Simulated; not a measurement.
How an unstable SrBe2 structure lowers its energy

All numbers below come from an electronic-structure code, DFT PBE, scalar-relativistic, plane waves, PAW. Settings: cutoff 420 eV, Γ-centred meshes no coarser than 0.19 Å⁻¹ for metals and 0.3 Å⁻¹ for insulators (2π included), Gaussian smearing.

The start was the rutile type (P4_2/mnm, No. 136), relaxed within its symmetry. A cell of 6 atoms (1 times the primitive one) was then disturbed at random, relaxed without symmetry and relaxed once more on a fine mesh. The k mesh leaves about 4 meV/atom of noise in metals.

Before:

Space group P4_2/mnm (No. 136). a = 5.545 Å, b = 5.545 Å, c = 5.919 Å, α = 90.00°, β = 90.00°, γ = 90.00°
```csv
atom,site,symmetry,x,y,z
Sr,2a,m.mm,0.0000,0.0000,0.0000
Be,4f,m.2m,0.3706,0.3706,0.0000
```

After:

```cif
data_structure
_symmetry_space_group_name_H-M 'C2/c'
_symmetry_Int_Tables_number 15
_cell_length_a 6.9642
_cell_length_b 9.0565
_cell_length_c 4.2257
_cell_angle_alpha 90.000
_cell_angle_beta 98.193
_cell_angle_gamma 90.000
_cell_volume 263.80
loop_
_atom_site_label
_atom_site_type_symbol
_atom_site_symmetry_multiplicity
_atom_site_Wyckoff_symbol
_atom_site_fract_x
_atom_site_fract_y
_atom_site_fract_z
_atom_site_occupancy
Sr1 Sr 4 e 0.50000 0.81283 0.75000 1
Be1 Be 8 f 0.13290 0.99021 0.90692 1
```

Task: Is this a distortion of the same structure or a reconstruction, and what lowers the energy?

Result: A reconstruction, from P4_2/mnm (No. 136) to C2/c (No. 15). Sr–Sr bonds form, at 3.97 Å where the closest pair was 4.91 Å apart; each Be has on average 4 Sr contacts in place of 3, longer on average (3.05 → 3.21 Å); each Be has on average 4 Be contacts in place of 1, longer on average (2.03 → 2.12 Å).

Task: What does it gain?

Result: 1053 meV/atom, with the volume going from 30.33 to 21.98 Å³/atom. Against the elements the energy goes from 1.33 to 0.28 eV/atom, so the compound stays hypothetical.

Timing: 6 of the runs behind this took 2.9 s to 5.2 min of wall time each (median 29 s), on one thread of Arm Neoverse V1 (where recorded). Of these: PBE single point, 3.8 s; PBE cell relaxation (3 runs), 55 s to 5.2 min each. Launch command of the longest: `dft run input.yaml --threads 1 --pin off --max-ram 2560MiB --backend cpu --events-out ev --progress --plain --runs-dir out`. Each time covers all that its run computed. Some hosts were shared, so the times are rough. The program was a development build.
